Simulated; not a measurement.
# Ti2S (T1 sheet): a single-point run

Wanted: a converged single-point run for Ti2S (T1 sheet), and a check of what comes out. The structure is shown as the input types it.

Computed with an electronic-structure code (DFT, PBEsol, PAW with the program's default frozen-core files, scalar-relativistic, unless a step's input says otherwise).

## Step 1: Starting point

Symmetry: P-3m1, No. 164, trigonal system. Conventional cell: a = 3.670 Å, b = 3.670 Å, c = 18.483 Å, α = 90.00°, β = 90.00°, γ = 120.00°. S (site symmetry -3m) is surrounded by 6 Ti at 2.46 Å. Ti (site symmetry 3m) is surrounded by 3 S at 2.46 Å.

Coordinates:

```cif
data_structure
_symmetry_space_group_name_H-M 'P-3m1'
_symmetry_Int_Tables_number 164
_cell_length_a 3.6695
_cell_length_b 3.6695
_cell_length_c 18.4829
_cell_angle_alpha 90.000
_cell_angle_beta 90.000
_cell_angle_gamma 120.000
_cell_volume 215.54
loop_
_atom_site_label
_atom_site_type_symbol
_atom_site_symmetry_multiplicity
_atom_site_Wyckoff_symbol
_atom_site_fract_x
_atom_site_fract_y
_atom_site_fract_z
_atom_site_occupancy
S1 S 1 b 0.00000 0.00000 0.50000 1
Ti1 Ti 2 d 0.33333 0.66667 0.56717 1
```

## Step 2: The run

File input.yaml:

```yaml
crystal:
  lattice:
    - [3.6695320007, 0.0, 0.0]
    - [-1.8347660003, 3.1779079326, 0.0]
    - [0.0, 0.0, 18.4829]
  atoms:
    - { symbol: S, position: [0.0, 0.0, 0.5] }
    - { symbol: Ti, position: [0.3333333333, 0.6666666667, 0.5671672554] }
    - { symbol: Ti, position: [0.6666666667, 0.3333333333, 0.4328327446] }
kpoints:
  mp_grid: { grid: [15, 15, 1] }
  band_path:
    path:
      - [0.0, 0.0, 0.0]
      - [0.5, 0.0, 0.0]
      - [0.3333333333, 0.3333333333, 0.0]
      - [0.0, 0.0, 0.0]
      - [0.0, 0.0, 0.5]
      - [0.5, 0.0, 0.5]
      - [0.3333333333, 0.3333333333, 0.5]
      - [0.0, 0.0, 0.5]
      - [0.5, 0.0, 0.5]
    npoints: 8
scf:
  occupations: { method: methfessel_paxton, width: 2.0 }
  max_iter: 75
hamiltonian:
  xc: pbesol
  pseudopotentials: { kind: paw }
output:
  forces: true
  stress: true
  eigenvalues: true
efield:
  axis: 3
  amplitude: 0
  dipole_correction: true
```

The run is started by

```sh
dft run input.yaml --threads 1 --pin off --max-ram 3584MiB --backend cpu --events-out ev --progress --plain --runs-dir out
```

Output:

```text
band count auto-derived: 35 (N_el = 30.0; filled up to band 15; 19 by the electrons, moments and atoms)
Engine: dft
Pseudopotentials: kind: paw
Pseudopotential: S, paw, valence charge 6, recommended cutoff 420 eV (normal)
Pseudopotential: Ti, paw, valence charge 12, recommended cutoff 420 eV (normal)
Functional definition: PBEsol
  exchange = pbesol_x
  correlation = pbesol_c
Crystal: 3 atoms, lattice volume = 215.537 Å³
Basis set: ecut = 420 eV, 4189 PW (Γ), exchange–correlation on 50×50×250 points (8 copies of the dense FFT grid, shifted against one another)
Bands: 35, of which v1, the nominal top of the filled ones, is band 15 counted from 1 (14 counted from 0)
Symmetry: 6 space group operations
k-points: 27 of 225 (time reversal used)
Non-local potential: S, projectors of the file, l = 0: 2, l = 1: 2, l = 2: 2
Non-local potential: Ti, projectors of the file, l = 0: 3, l = 1: 2, l = 2: 3, l = 3: 1
PAW form: soft (Blöchl's): semilocal exchange-correlation on the pseudo side does not see the compensation charge
PAW frozen core: S, regenerated for the run's functional, and the local potential with it (the file was generated under x = pbe(κ = 0.804, μ = 0.2195149727645171), c = pbe(β = 0.06672455060314922))
PAW frozen core: Ti, regenerated for the run's functional, and the local potential with it (the file was generated under x = pbe(κ = 0.804, μ = 0.2195149727645171), c = pbe(β = 0.06672455060314922))
PAW one-centre angular grid: S, 110 points (default); XC on 64 Gauss nodes
PAW one-centre angular grid: Ti, 590 points (default); XC on 64 Gauss nodes
Initial density: superposition of atomic densities (neutral atoms: chi_scale 0, normalization atom), corrected by the library's trained network
Initial wavefunctions: pseudopotential atomic-orbital guess
Functional: x = pbesol(κ = 0.804, μ = 0.12345679012345678), c = pbesol(β = 0.046)
SCF iter   1: F=—  HF=-5833.035818 eV  |F-HF|=—  |Δ(HF+E_count)|=         —  Δρ=5.61e-3  dr2=5.48e-2  ethr=1.77e-3  p=0.000 e·Å  D=2.69e-14 V/Å  ΔV_dip=-0.00 eV  dr2_dipole=5.43e-9  V_vac-E_F(+/−)=3.82/3.82 eV  ⟨swp⟩=7.3  Hψ=5058  notcnv=0
efield: sawtooth ramp at fractional position 0.9500 (placed from the atoms, in the widest stretch of the axis that holds none; the zero of the levels goes with the place), width 0.1000; the density the first Hamiltonian is built on has a dipole p = 0.000 e·Å; the dipole correction subtracts the counter field D = 2.69e-14 V/Å, which shifts the + side's vacuum level by -0.00 eV against the − side's; the planar-averaged density in the ramp window peaks in size at 3.7e-5 e/Å³
preconditioner: auto → LDOS  [metal: Δε(μ)=0.042 eV  Ē_g=9.229 eV  σ=2.000 eV  W_gap=0.02  n_scr=10 (ndim 8)  ℏωp=9.5 eV  f_vac=0.616  D(μ)=5.02/eV (n_scr^D=30)  β→1.0]
SCF iter   2: F=—  HF=-5833.031759 eV  |F-HF|=—  |Δ(HF+E_count)|=   4.06e-3  S|Δr|=    0.00e0  Δρ=2.03e-3  dr2=4.86e-3  ethr=1.83e-4  p=0.000 e·Å  D=2.32e-6 V/Å  ΔV_dip=-0.00 eV  dr2_dipole=7.36e-9  V_vac-E_F(+/−)=3.84/3.84 eV  ⟨swp⟩=2.4  Hψ=1710  notcnv=0
SCF iter   3: F=—  HF=-5833.030935 eV  |F-HF|=—  |Δ(HF+E_count)|=   8.24e-4  S|Δr|=    0.00e0  Δρ=8.23e-4  dr2=1.34e-3  ethr=1.62e-5  p=0.000 e·Å  D=3.21e-7 V/Å  ΔV_dip=-0.00 eV  dr2_dipole=2.40e-10  V_vac-E_F(+/−)=3.90/3.90 eV  ⟨swp⟩=2.1  Hψ=1550  notcnv=0
SCF iter   4: F=—  HF=-5833.030604 eV  |F-HF|=—  |Δ(HF+E_count)|=   3.31e-4  S|Δr|=    0.00e0  Δρ=3.35e-4  dr2=2.22e-4  ethr=4.45e-6  p=0.000 e·Å  D=5.86e-7 V/Å  ΔV_dip=-0.00 eV  dr2_dipole=9.87e-12  V_vac-E_F(+/−)=3.94/3.93 eV  ⟨swp⟩=2.2  Hψ=1195  notcnv=0
SCF iter   5: F=—  HF=-5833.030566 eV  |F-HF|=—  |Δ(HF+E_count)|=   3.81e-5  S|Δr|=    0.00e0  Δρ=8.06e-5  dr2=2.58e-5  ethr=7.41e-7  p=0.000 e·Å  D=3.99e-7 V/Å  ΔV_dip=-0.00 eV  dr2_dipole=1.91e-11  V_vac-E_F(+/−)=3.94/3.94 eV  ⟨swp⟩=2.3  Hψ=1447  notcnv=0
SCF iter   6: F=—  HF=-5833.030514 eV  |F-HF|=—  |Δ(HF+E_count)|=   5.16e-5  S|Δr|=    0.00e0  Δρ=1.31e-5  dr2=1.20e-6  ethr=8.61e-8  p=0.000 e·Å  D=2.02e-7 V/Å  ΔV_dip=-0.00 eV  dr2_dipole=5.27e-12  V_vac-E_F(+/−)=3.95/3.94 eV  ⟨swp⟩=2.3  Hψ=1393  notcnv=0
SCF iter   7: F=—  HF=-5833.030514 eV  |F-HF|=—  |Δ(HF+E_count)|=   2.15e-7  S|Δr|=    0.00e0  Δρ=4.74e-6  dr2=1.45e-7  ethr=4.01e-9  p=-0.000 e·Å  D=-3.11e-9 V/Å  ΔV_dip=0.00 eV  dr2_dipole=4.24e-14  V_vac-E_F(+/−)=3.95/3.95 eV  ⟨swp⟩=2.3  Hψ=1474  notcnv=0
SCF iter   8: F=-5833.030514 eV  HF=-5833.030514 eV  |F-HF|=2.12e-10  |Δ(HF+E_count)|=   7.13e-9  S|Δr|=    0.00e0  Δρ=9.26e-7  dr2=1.68e-9  ethr=3.33e-10  p=-0.000 e·Å  D=-4.96e-9 V/Å  ΔV_dip=0.00 eV  dr2_dipole=8.16e-14  V_vac-E_F(+/−)=3.95/3.95 eV  ⟨swp⟩=11.0  Hψ=4280  notcnv=0
WARN: efield: at this solve's end the planar-averaged density reaches -2.66e-5 e/Å³ inside the ramp window [0.8959, 0.1041] (bound 1e-5 e/Å³); the window's nearer edge stands 6.08 Å from this solve's nearest atom along the axis. Its work functions, free energy, forces, stress, dipole, levels and responses can be off, and this figure does not tell by how much. A short vacuum, a low `basis.ecutwfc` or `basis.ecutrho_ratio` and negative occupations (`scf.occupations.method`) can put density there. See the manual's quickstart, § The vacuum guard
SCF 1 converged in 8 iterations: F = -5833.030514 eV  dr2 = 1.68e-9
NSCF: frozen V_eff on 65 k-points
efield: sawtooth ramp at fractional position 0.9500 (kept from the solve that this one continues, or follows in the run), width 0.1000; the density the first Hamiltonian is built on has a dipole p = -0.000 e·Å; the dipole correction subtracts the counter field D = -4.96e-9 V/Å, which shifts the + side's vacuum level by +0.00 eV against the − side's; the planar-averaged density in the ramp window peaks in size at 2.7e-5 e/Å³
SCF converged after 8 iterations
Stability not checked: this state was not tested for a lower state beside it, because cold or Methfessel-Paxton smearing, or corrected tetrahedra, fill the levels in a way that the test cannot read (fill_not_monotonic; see scf.lower_state_search)
Free energy (F): -5833.030514 eV
Harris-Foulkes:  -5833.030514 eV  (|F-HF|=2.12e-10)
Internal energy: -5831.524181 eV  (E = F + TS)
E sigma→0 (E₀):  -5832.653931 eV
Entropy (-TS):   -1.506334 eV (-502.111 meV/atom)
Fermi energy:    0.124144 eV
Dipole field:    D = -0.000000 V/Å  (p = -0.000000 e·Å, saw-weighted, corrected)
Work function:   Φ+ = 3.9487 eV   Φ− = 3.9478 eV
Levels:          The Fermi level and band energies are counted from a zero that moves with the ramp; work functions are not
Vacuum region:   at the solve's end the planar-averaged density reaches -2.66e-5 e/Å³ inside the ramp window [0.8959, 0.1041] (bound 1e-5 e/Å³)
--- Per-component energies (eV) ---
  E_band       = -690.572800
  E_kinetic    = 649.280361
  E_local      = -15003.527127  (includes V_loc(G=0)·N_el)
  E_nonlocal   = 52.773665
  E_hartree    = 7142.792055
  E_xc         = -285.591266
  E_vxc        = -325.267735  (∫ρ·V_xc dr)
  E_paw        = -2631.632598  (= ΣΔE_a)
  E_vpaw       = -349.417955  (= ΣTr[D̂ρ^β])
  E_aug_tail   = 0.000238  (compensation charges beyond the density's cutoff)
  E_efield     = 0.000000  (sawtooth field / dipole correction)
  E_vefield    = 0.000000  (∫n·V_field dr)
  E_ewald      = 4244.039773
  E_core_change = 0.340718  (= ΣΔE_core)
  E_smearing   = -1.506334  (= −TS)
  E_closure    = -0.000000  (closes the sum)
  Σ components = -5833.030514   (vs F -5833.030514, Δ=0.00e0)
--- Forces (eV/Å), atoms counted from 1 ---
  atom   1  S      0.00000000    -0.00000000     0.00000045
  atom   2  Ti    -0.00000000     0.00000000    -1.34874101
  atom   3  Ti     0.00000000    -0.00000000     1.34874102
  max |Σ_I F_I| component: 4.61e-7 eV/Å
--- Stress (GPa, compression-positive) ---
       -4.336561      -0.000000       0.000000
       -0.000000      -4.336561      -0.000000
        0.000000      -0.000000      -2.490423
  P = ⅓ Tr σ = -3.7212 GPa (-37.212 kbar)
--- Band table (eV; the first three rows and the last of 27) ---
  k-point 0: bands = ["-56.8961", "-56.8791", "-33.3865", "-33.2656", "-33.2656", "-33.2648", "-33.2422", "-33.2422", "-14.8504", "-6.1486", "-4.6367", "-4.6367", "-0.9778", "-0.2432", "-0.2432", "-0.0359", "0.2109", "0.4370", "0.4370", "1.4955", "1.4955", "2.0325", "3.0544", "3.4411", "3.4411", "4.2183", "4.3250", "5.4144", "6.6086", "8.1092", "8.2030", "8.2030", "9.5195", "11.2438", "11.4260"]
  k-point 1: bands = ["-56.8958", "-56.8790", "-33.3856", "-33.2738", "-33.2669", "-33.2600", "-33.2442", "-33.2422", "-14.8258", "-6.1009", "-4.7585", "-4.6459", "-0.8954", "-0.3483", "-0.2029", "-0.0430", "0.2258", "0.4508", "0.4636", "1.4942", "1.5112", "2.1481", "3.0531", "3.4327", "3.5174", "4.3299", "4.3969", "5.5008", "6.6713", "8.0037", "8.1624", "8.2450", "9.5401", "11.1001", "11.4093"]
  k-point 2: bands = ["-56.8947", "-56.8790", "-33.3831", "-33.2858", "-33.2703", "-33.2583", "-33.2494", "-33.2424", "-14.7553", "-5.9644", "-5.0715", "-4.6723", "-0.7103", "-0.5433", "-0.1802", "-0.0877", "0.2906", "0.5026", "0.6210", "1.5260", "1.5483", "2.4009", "2.9746", "3.3990", "3.7977", "4.6016", "4.6572", "5.7630", "6.8551", "7.4671", "8.3162", "8.3780", "9.4150", "10.5154", "10.6319"]
  k-point 26: bands = ["-56.8825", "-56.8825", "-33.3448", "-33.3448", "-33.3350", "-33.2712", "-33.2611", "-33.2611", "-14.1580", "-5.9862", "-5.9862", "-4.8761", "-0.4157", "-0.4157", "-0.3191", "0.8911", "0.9614", "0.9614", "1.7367", "1.7367", "2.2083", "2.6908", "3.3139", "3.3139", "5.2753", "5.5949", "5.5949", "6.5353", "7.8429", "7.8429", "8.4431", "8.4431", "8.5636", "9.0657", "9.0657"]
```

It took 15 s on 1 thread of Intel Xeon 6975P-C (Granite Rapids), shared host; peak memory 0.56 GiB.

## Step 3: A second look at the input

This run ends as converged, with warnings (vacuum density over bound). Its log warns: «efield: at this solve's end the planar-averaged density reaches -2.66e-5 e/Å³ inside the ramp window [0.8959, 0.1041] (bound 1e-5 e/Å³) ...»

Look at the input: scf.occupations.method is methfessel_paxton; scf.occupations.width is 2.0. The width is far wider than usual, so occupations near the Fermi level are blurred and the entropy term grows.

Run again and compare: set scf.occupations.method to fermi_dirac and scf.occupations.width to 0.03.

## Step 4: A check with that setting changed

Other changes include scf.max_iter.

input.yaml, as its differences from that of step 2:

```diff
@@ -24,4 +24,3 @@
 scf:
-  occupations: { method: methfessel_paxton, width: 2.0 }
-  max_iter: 75
+  occupations: { method: fermi_dirac, width: 0.03 }
 hamiltonian:
```

The run is started by

```sh
dft run input.yaml --threads 1 --pin off --max-ram 3584MiB --backend cpu --events-out ev --progress --plain --runs-dir out
```

The main lines of its log:

```text
[...]
Basis set: ecut = 420 eV, 4189 PW (Γ), exchange–correlation on 50×50×250 points (8 copies of the dense FFT grid, shifted against one another)
[...]
k-points: 27 of 225 (time reversal used)
[...]
SCF iter   1: F=—  HF=-5832.555256 eV  |F-HF|=—  |Δ(HF+E_count)|=         —  Δρ=7.35e-3  dr2=2.11e-1  ethr=1.77e-3  p=0.000 e·Å  D=2.69e-14 V/Å  ΔV_dip=-0.00 eV  dr2_dipole=1.25e-8  V_vac-E_F(+/−)=3.91/3.91 eV  ⟨swp⟩=7.3  Hψ=2735  notcnv=0
[...]
preconditioner: auto → LDOS  [metal: Δε(μ)=0.039 eV  Ē_g=5.419 eV  σ=0.030 eV  W_gap=0.30  n_scr=10 (ndim 8)  ℏωp=9.5 eV  f_vac=0.616  D(μ)=4.97/eV (n_scr^D=30)  β→1.0]
SCF iter   2: F=—  HF=-5832.547381 eV  |F-HF|=—  |Δ(HF+E_count)|=   7.87e-3  Δρ=6.47e-3  dr2=1.56e-1  ethr=7.03e-4  p=0.000 e·Å  D=5.42e-6 V/Å  ΔV_dip=-0.00 eV  dr2_dipole=4.80e-11  V_vac-E_F(+/−)=4.23/4.23 eV  ⟨swp⟩=3.7  Hψ=1225  notcnv=0
[...]
SCF iter   7: F=—  HF=-5832.527625 eV  |F-HF|=—  |Δ(HF+E_count)|=   4.73e-7  Δρ=6.16e-6  dr2=2.56e-7  ethr=9.27e-9  p=-0.000 e·Å  D=-7.66e-9 V/Å  ΔV_dip=0.00 eV  dr2_dipole=1.79e-13  V_vac-E_F(+/−)=4.10/4.10 eV  ⟨swp⟩=2.2  Hψ=665  notcnv=0
SCF iter   8: F=-5832.527625 eV  HF=-5832.527625 eV  |F-HF|=3.14e-9  |Δ(HF+E_count)|=   1.49e-7  Δρ=3.23e-6  dr2=1.85e-8  ethr=3.33e-10  p=0.000 e·Å  D=5.16e-8 V/Å  ΔV_dip=-0.00 eV  dr2_dipole=5.50e-12  V_vac-E_F(+/−)=4.10/4.10 eV  ⟨swp⟩=6.3  Hψ=2366  notcnv=0
[...]
SCF converged after 8 iterations
Free energy (F): -5832.527625 eV
[...]
E sigma→0 (E₀):  -5832.518506 eV
[...]
Fermi energy:    -0.048849 eV
Dipole field:    D = 0.000003 V/Å  (p = 0.000004 e·Å, saw-weighted, corrected)
[...]
  P = ⅓ Tr σ = -4.7648 GPa (-47.648 kbar)
[...]
```

It took 8.8 s on 1 thread of Intel Xeon 6975P-C (Granite Rapids), shared host; peak memory 0.48 GiB.

| run | ending | energy change | gap (eV) | force (eV/Å) | cycles | time |
| --- | --- | --- | --- | --- | --- | --- |
| first try | converged | -45.1 meV/atom (σ→0) | 0.00 | 1.35 | 8 | 15 s |
| second try | converged | 0 | 0.00 | 1.60 | 8 | 8.8 s |

## Step 5: Summary of results

```
                           quantity                      value
                          first try    converged, 8 SCF cycles
                 fault in the input      smearing far too wide
                         second try    converged, 8 SCF cycles
energy (zero set by the potentials)              -5832.5276 eV
                    gap on the mesh  none (metal on this mesh)
                      largest force                 1.602 eV/Å
```

In words: Both runs converge, but the first lies -45.1 meV/atom from the second (σ→0 energies, a poor extrapolation at such a width); in the second, the largest force goes from 1.35 to 1.60 eV/Å. The second, on usual settings, is the one to trust of the two, though its own convergence isn't tested here. The largest force in the second run is 1.602 eV/Å, so the atoms are not at their relaxed places. The reference leaves spin out although Ti can carry a moment, so its state need not be the lowest.
